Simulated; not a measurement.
**ScTa2N3: competing structures**

These are results of DFT PBE, scalar-relativistic, plane waves, PAW, not measurements. Settings: cutoff 420 eV, Γ-centred meshes spaced at most about 0.3 Å⁻¹, and about 0.25 Å⁻¹ or finer for metals (2π included), Gaussian smearing. No spin polarisation.

Formation energies are uncorrected and refer to the elements' standard structures at the same level (N₂ as a molecule).

Temperature and zero-point effects are left out. The comparison covers the computed candidates alone. No dispersion correction is applied, so the spacing and binding between layers, chains or molecules are poorly described (P-62m), and this can change margins and order among such cells. Spin–orbit coupling, which can matter for Ta, is left out.

Invented guesses were relaxed alike, and ends that match in structure were merged. ΔE counts from the first row. Coordination counts N atoms around Sc and Ta (those within 1.25 times the shortest such distance or 1.15 times the sum of covalent radii, 1.27 where that leaves under three; a plus sign parts nearer from farther groups; the shortest distance is added where it exceeds 1.18 times the sum of covalent radii; a slash parts the counts of unlike sites). The ends were matched against large subsets of the Crystallography Open Database and the Materials Project, so a missing match doesn't prove that a structure is unreported.

```csv
#,reached from,type and space group,atoms,Å³/atom,coordination,ΔE (meV/atom),gap on mesh (eV),in databases
1,Li3SmSb2 type (P-3m1),P-3m1 (No. 164),6,10.9,"Sc 6, Ta 6",0,0.00,no match
2,Pr3MgAl2 type (P4/mmm),P4/mmm (No. 123),6,10.4,"Sc 8, Ta 8",675,0.00,no match
3,Dy2AlCo3 type (R-3m),R-3m (No. 166),6,13.6,"Sc 6, Ta 3",850,0.00,no match
4,random cell,P-6m2 (No. 187),6,14.6,"Sc 9, Ta 2/6+6+6 from 3.2 Å",2315,0.00,no match
5,random cell,P-62m (No. 189),6,25.9,"Sc 6+6 from 4.6 Å, Ta 3",2582,0.00,no match
```

The lowest: Space group P-3m1 (No. 164), trigonal, a = 3.129 Å, c = 7.714 Å. Sc has 6 N at 2.25 Å, 6 Sc at 3.13 Å and 6 Ta at 3.16 Å; Ta is surrounded by 6 N at 2.20 Å, 9 Ta at 3.10–3.13 Å and 3 Sc at 3.16 Å; N on a site of symmetry 3m is surrounded by 3 Ta at 2.20 Å and 3 Sc at 2.25 Å; N on a site of symmetry -3m has 6 Ta at 2.20 Å. Its energy over the elements is −1.28 eV/atom. It lies below the elements, which doesn't yet make it stable against other compounds or structures. An observed structure of this formula, if there is one, may be missing.

```cif
data_structure
_symmetry_space_group_name_H-M 'P-3m1'
_symmetry_Int_Tables_number 164
_cell_length_a 3.1289
_cell_length_b 3.1289
_cell_length_c 7.7139
_cell_angle_alpha 90.000
_cell_angle_beta 90.000
_cell_angle_gamma 120.000
_cell_volume 65.40
loop_
_atom_site_label
_atom_site_type_symbol
_atom_site_symmetry_multiplicity
_atom_site_Wyckoff_symbol
_atom_site_fract_x
_atom_site_fract_y
_atom_site_fract_z
_atom_site_occupancy
Sc1 Sc 1 a 0.00000 0.00000 0.00000 1
Ta1 Ta 2 d 0.66667 0.33333 0.66326 1
N1 N 2 d 0.66667 0.33333 0.17307 1
N2 N 1 b 0.00000 0.00000 0.50000 1
```

The second: Space group P4/mmm (No. 123), tetragonal, a = 2.750 Å, c = 8.284 Å. Sc has 8 N at 2.46 Å, 4 Sc at 2.75 Å and 2 Ta at 2.76 Å; Ta is surrounded by 8 N at 2.32–2.39 Å, 5 Ta at 2.75–2.76 Å and 1 Sc at 2.76 Å; around N on a site of symmetry 4mm lie 4 Ta at 2.32 Å, 4 Sc at 2.46 Å, 5 N at 2.64–2.75 Å and 1 N at 3.01 Å; N on a site of symmetry 4/mmm has 8 Ta at 2.39 Å and 6 N at 2.64–2.75 Å. Counting N atoms around Sc and Ta, the first has Sc 6, Ta 6 and the second has Sc 8, Ta 8. Cells relaxed within their symmetry can be saddle points. Some types were kept out of the candidates beforehand, so the set may lack a known form.
